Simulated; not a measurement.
Method: DFT PBE, scalar-relativistic, plane waves, PAW. All cells share a 420 eV cutoff and Γ-centred k meshes spaced at most about 0.3 Å⁻¹ (about 0.25 or finer for metals, 2π included). No spin polarisation.

Temperature and zero-point effects are left out.

**Question.** Order these relaxed structures of Ga3F by energy, lowest first, with the energy over the lowest of them.
1.

```
CELL_PARAMETERS angstrom
5.44854 0.00000 0.00000
-2.72427 4.71857 0.00000
0.00000 0.00000 5.45419
ATOMIC_POSITIONS crystal
Ga 0.39525 0.00000 0.25000
Ga 0.39525 0.39525 0.75000
Ga 0.00000 0.39525 0.25000
Ga 0.60475 0.00000 0.75000
Ga 0.60475 0.60475 0.25000
Ga 0.00000 0.60475 0.75000
F 0.00000 0.00000 0.00000
F 0.00000 0.00000 0.50000
```

2.

```
CELL_PARAMETERS angstrom
4.78843 0.00000 0.00000
0.00000 4.78843 0.00000
0.00000 0.00000 4.78843
ATOMIC_POSITIONS crystal
Ga 0.50000 0.00000 0.00000
Ga 0.00000 0.50000 0.00000
Ga 0.00000 0.00000 0.50000
F 0.00000 0.00000 0.00000
```

3.

```
CELL_PARAMETERS angstrom
-2.58469 2.58469 2.58469
2.58469 -2.58469 2.58469
2.58469 2.58469 -2.58469
ATOMIC_POSITIONS crystal
Ga 0.00000 0.50000 0.50000
Ga 0.50000 0.00000 0.50000
Ga 0.50000 0.50000 0.00000
F 0.00000 0.00000 0.00000
```

4.

```
CELL_PARAMETERS angstrom
0.00000 3.20826 3.20826
3.20826 0.00000 3.20826
3.20826 3.20826 0.00000
ATOMIC_POSITIONS crystal
Ga 0.25000 0.25000 0.25000
Ga 0.75000 0.75000 0.75000
Ga 0.00000 0.00000 0.00000
F 0.50000 0.50000 0.50000
```

**Answer.** 3 (0 meV/atom), 1 (144 meV/atom), 4 (161 meV/atom), 2 (461 meV/atom). Forms: cell 3 Im-3m; cell 1 P6_3/mcm; cell 4 Fm-3m; cell 2 anti-ReO3 type, Pm-3m. Counting Ga atoms around F (those within 1.25 times the shortest such distance or 1.15 times the sum of covalent radii, 1.27 where that leaves under three; a plus sign parts nearer from farther groups; the shortest distance is added where it exceeds 1.18 times the sum of covalent radii): cell 3 has F 6 from 2.6 Å; cell 1 has F 6 from 2.5 Å; cell 4 has F 8+6 from 2.8 Å; cell 2 has F 6 from 2.4 Å. All come from invented guesses.

The k mesh leaves some 4 meV/atom of noise in the energy of each metallic cell. Cells relaxed within their symmetry can be saddle points. Some types were kept out of the candidates beforehand, so the set may lack a known form.
